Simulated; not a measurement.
An input:

```yaml
crystal:
  lattice:
    - [0.0, 2.4147350413, 2.4147350413]
    - [2.4147350413, 0.0, 2.4147350413]
    - [2.4147350413, 2.4147350413, 0.0]
  atoms:
    - { symbol: Mn, position: [0.125, 0.125, 0.125], spin: 3.0 }
    - { symbol: Mn, position: [0.875, 0.875, 0.875], spin: 3.0 }
hamiltonian:
  xc: lda
  pseudopotentials:
    kind: paw
    paw:
      Mn: "pseudopotentials/Mn.paw"
basis:
  ecutwfc: 420
  fft_grid_basis: typed
kpoints:
  mp_grid: { grid: [18, 18, 18], shift: [0, 0, 0] }
magnetization:
  spin_polarized: true
scf:
  occupations: { method: fermi_dirac, width: 0.05 }
```

Output

```
Warning: the record states the generating functional pbe (its physics header spells it `PBE`), which answers neither for hamiltonian.xc's functional nor for the lda family's — results may be inconsistent (PPs are generated against a specific XC)
Engine: dft, aarch64-unknown-linux-gnu
Pseudopotentials: kind: paw
Pseudopotential: Mn, paw, valence charge 15, recommended cutoff 420 eV (normal) 
Functional definition: SPW92
  exchange = slater_x
  correlation = pw_c
Crystal: 2 atoms, lattice volume = 28.160 Å³
Basis set: ecut = 420 eV, 537 PW (Γ)
Bands: 22, of which v1, the nominal top of the filled ones, is band 15 counted from 1 (14 counted from 0)
Symmetry: 48 space group operations
Space group: Fd-3m (ITA 227), of the structure as read, at distance tolerance 3.0e-5 Å
Magnetic group: BNS 227.128 (UNI 1630), of the structure as read, at distance tolerance 3.0e-5 Å
k-points: 195 of 5832
Non-local potential: Mn, projectors of the file, l = 0: 3, l = 1: 2, l = 2: 3, l = 3: 1
PAW form: soft (Blöchl's): semilocal exchange-correlation on the pseudo side does not see the compensation charge
PAW frozen core: Mn, regenerated for the run's functional, and the local potential with it (the file was generated under x = pbe(κ = 0.804, μ = 0.2195149727645171), c = pbe(β = 0.06672455060314922))
PAW one-centre angular grid: Mn, 590 points (default); XC on 64 Gauss nodes
Initial density: superposition of atomic densities (chi_scale 0.1, normalization cell)
Starting moments: Σ|m| = 6 μB on 2 of 2 sites
Initial wavefunctions: pseudopotential atomic-orbital guess
Functional: x = slater, c = lda
SCF iter   1: F=—  HF=-7679.653731 eV  |F-HF|=—  |Δ(HF+E_count)|=         —  Δρ=3.16e-1 (↑3.16e-1 ↓2.34e-1)  dr2=1.82e0  dr2_m=1.91e1  M=0.146 μB ∫|m|=0.187 μB  β_m=0.30  ethr=3.10e-3  ⟨swp⟩=4.3  Hψ=31844  notcnv=0
Mixer restart at iter 1: flushing history
spin=Collinear: Kerker preconditioning applied to the charge; magnetization (m = ρ↑ − ρ↓) channel mixes plain (no charge-response kernel on spin).
SCF iter   2: F=—  HF=-7678.125820 eV  |F-HF|=—  |Δ(HF+E_count)|=    1.53e0  Δρ=2.00e-1 (↑2.00e-1 ↓1.83e-1)  dr2=3.69e-1  dr2_m=9.31e0  M=0.169 μB ∫|m|=0.189 μB  β_m=0.62  ethr=3.10e-3  ⟨swp⟩=2.2  Hψ=15242  notcnv=0  defer=505
SCF iter   3: F=—  HF=-7679.799921 eV  |F-HF|=—  |Δ(HF+E_count)|=    1.67e0  Δρ=3.16e-2 (↑3.16e-2 ↓1.91e-2)  dr2=1.31e-1  dr2_m=1.26e-1  M=0.045 μB ∫|m|=0.048 μB  β_m=0.62  ethr=1.23e-3  ⟨swp⟩=3.0  Hψ=16514  notcnv=0  defer=507
SCF iter   4: F=—  HF=-7679.759360 eV  |F-HF|=—  |Δ(HF+E_count)|=   4.06e-2  Δρ=1.15e-2 (↑8.03e-3 ↓1.15e-2)  dr2=1.53e-1  dr2_m=1.42e-3  M=0.011 μB ∫|m|=0.014 μB  β_m=0.80  ethr=4.36e-4  ⟨swp⟩=3.3  Hψ=18557  notcnv=0  defer=526
SCF iter   5: F=—  HF=-7679.720704 eV  |F-HF|=—  |Δ(HF+E_count)|=   3.87e-2  Δρ=8.03e-3 (↑4.06e-3 ↓8.03e-3)  dr2=1.92e-2  dr2_m=1.57e-3  M=-0.006 μB ∫|m|=0.006 μB  β_m=0.90  ethr=4.36e-4  ⟨swp⟩=2.3  Hψ=14196  notcnv=0  defer=516
...
spin=Collinear: Kerker preconditioning applied to the charge; magnetization (m = ρ↑ − ρ↓) channel mixes plain (no charge-response kernel on spin).
SCF iter   2: F=-7679.723382 eV  HF=-7679.723382 eV  |F-HF|=2.64e-11  |Δ(HF+E_count)|=  1.96e-10  Δρ=8.33e-7 (↑8.33e-7 ↓8.11e-7)  dr2=4.37e-11  dr2_m=1.51e-10  M=-0.000 μB ∫|m|=1.033 μB  ethr=2.13e-12  ⟨swp⟩=4.4  Hψ=21885  notcnv=0
SCF 3 converged in 2 iterations: F = -7679.723382 eV  dr2 = 4.37e-11
WARN: the starting moments were not kept: 1 of 2 ended reversed and 1 kept their direction, counting a site from 0.1 of the cell's largest site moment. The largest reversed, site 0 (counted from 0, in the order of the report's site_moments_mub), started with +3.0 μB and closes at -4.6e-1 μB in its sphere. The net magnetisation is 2.2e-8 μB in size, at most 0.1 of the 6 μB that the starting moments add up to as vectors. The SCF closed on another magnetic arrangement than the starting moments describe; that does not show which of the two is lower. This SCF took its magnetisation from a saved state (the deck's checkpoint.read, a session's seed or a resume), or from the single point or search that the run made first, and not from the starting moments. Where the run's atoms have moved since that state, how it is taken is a key of its own (checkpoint.density_extrapolation: follow_atoms, where typed, takes the whole of its magnetisation to them with its atoms, but for some exceptions; the density_extrapolation keyword of a session's seed is the same key). To be rid of a resumed run's state, run its deck in a fresh run directory. To be rid of the state of a single point that the run made first, give starting moments in the input or, where a deck that gives them still makes one, type scf.lower_state_search: off. To try another start, run it without that state.
SCF converged after 2 iterations
Stability not told: the lowest value that the SCF's own minimisation read on its close, 7.4e-2 (residual 2.2e-7), is positive but too near zero to vouch for directions that it does not look along: no lower mode is shown, and none is ruled out
Magnetization: -0.0000 μB (15.0000 up, 15.0000 down)
Absolute magnetization: 1.0332 μB (∫|ρ↑−ρ↓|, with the PAW one-centre terms)
Spin contamination: 0.1193 ħ² per cell (⟨S²⟩ above its minimum at these occupations)
Per-site moments (μB) at R_I (Å): [(-0.46016370534944184, 0.8626290292843843), (0.4601636883206472, 0.8626290292843843)]
Free energy (F): -7679.723382 eV
Harris-Foulkes:  -7679.723382 eV  (|F-HF|=2.64e-11)
Internal energy: -7679.711100 eV  (E = F + TS)
E sigma→0 (E₀):  -7679.717241 eV
Entropy (-TS):   -0.012282 eV (-6.141 meV/atom)
Fermi energy:    14.002527 eV
--- Per-component energies (eV) ---
  E_band       = -485.639842
  E_kinetic    = 622.798614
  E_local      = -4228.243966  (includes V_loc(G=0)·N_el)
  E_nonlocal   = 491.545437
  E_hartree    = 1760.477319
  E_xc         = -228.380513
  E_vxc        = -293.948974  (∫ρ·V_xc dr)
  E_paw        = -2484.864077  (= ΣΔE_a)
  E_vpaw       = -598.745957  (= ΣTr[D̂ρ^β])
  E_aug_tail   = -0.000021  (compensation charges beyond the density's cutoff)
  E_ewald      = -3613.811800
  E_core_change = 0.767906  (= ΣΔE_core)
  E_smearing   = -0.012282  (= −TS)
  E_closure    = -0.000000  (closes the sum)
  Σ components = -7679.723382   (vs F -7679.723382, Δ=0.00e0)
--- Band table (eV; the first three rows and the last of 390) ---
  k-point 0 ↑: bands = ["-64.4371", "-63.6037", "-33.7149", "-33.7149", "-33.7149", "-32.6931", "-32.6931", "-32.6931", "7.6367", "11.5641", "11.5641", "12.1284", "12.1284", "12.1284", "14.4414", "14.4414", "14.4414", "16.4653", "16.4653", "29.1512", "29.1512", "29.1512"]
  k-point 1 ↑: bands = ["-64.4342", "-63.6065", "-33.7180", "-33.7180", "-33.7149", "-32.6936", "-32.6899", "-32.6899", "7.7036", "11.5285", "11.5285", "12.1312", "12.1844", "12.1844", "14.3952", "14.4341", "14.4341", "16.4649", "16.4649", "27.7025", "28.7007", "28.7007"]
  k-point 2 ↑: bands = ["-64.4260", "-63.6150", "-33.7270", "-33.7270", "-33.7151", "-32.6949", "-32.6808", "-32.6808", "7.9018", "11.4589", "11.4589", "12.1425", "12.3076", "12.3076", "14.2599", "14.4201", "14.4201", "16.4624", "16.4624", "26.0241", "28.1326", "28.1326"]
  k-point 194 ↓: bands = ["-64.2836", "-63.7599", "-33.9170", "-33.9145", "-33.4604", "-32.9532", "-32.4992", "-32.4964", "10.5572", "10.5756", "12.5265", "12.6360", "13.1366", "13.3918", "13.5796", "13.8497", "16.6693", "16.7316", "18.1646", "18.2175", "18.5349", "18.5934"]
```

Time and hardware: the run behind this (2 atoms in its input) took 50 s (wall time) on 2 threads of Arm Neoverse V1. The host was shared, and the program was a development build.
